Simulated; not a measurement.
Input of a run:

The input input.yaml:

```yaml
crystal:
  lattice:
    - [4.03477234, 0.0, 0.0]
    - [-2.01738617, 3.49421534, 0.0]
    - [0.0, 0.0, 3.9377379]
  atoms:
    - { symbol: Pd, position: [0.0, 0.0, 0.0] }
    - { symbol: Te, position: [0.6666666667, 0.3333333333, 0.5] }
kpoints:
  mp_grid: { grid: [8, 8, 7] }
scf:
  occupations: { method: fermi_dirac, width: 0.05 }
hamiltonian:
  xc: pbe
  pseudopotentials: { kind: all_electron, lapw: { basis_error: 0.001 } }
output:
  forces: true
  stress: true
  eigenvalues: true
  populations: true
```

Potentials or basis: all-electron LAPW, scalar-relativistic.

The run is started by

```console
$ dft run input.yaml --threads 1 --pin off --max-ram 3072MiB --backend cpu --events-out ev --progress --plain --runs-dir out
```

Task: What does it give for the pressure?

Result: -11.1 GPa.

Task: Estimate the Loewdin charges.

Result: Pd +0.67; Te -0.46 e.

Task: What does it give for the band gap on the k mesh?

Result: None (metal or under the smearing width).

Stress tensor (GPa, compression positive):
```
 -9.51   0.00   0.00
  0.00  -9.51   0.00
  0.00   0.00 -14.40
```

 The run has no spin-orbit coupling, so splittings on Te are missing.

The PBE single point behind this (2 atoms in its input) took 37 s on one thread of Intel Xeon at 2.5 GHz (Skylake/Cascade Lake), with a peak memory of 0.35 GiB. The host was shared, so the time is rough. The program was a development build.
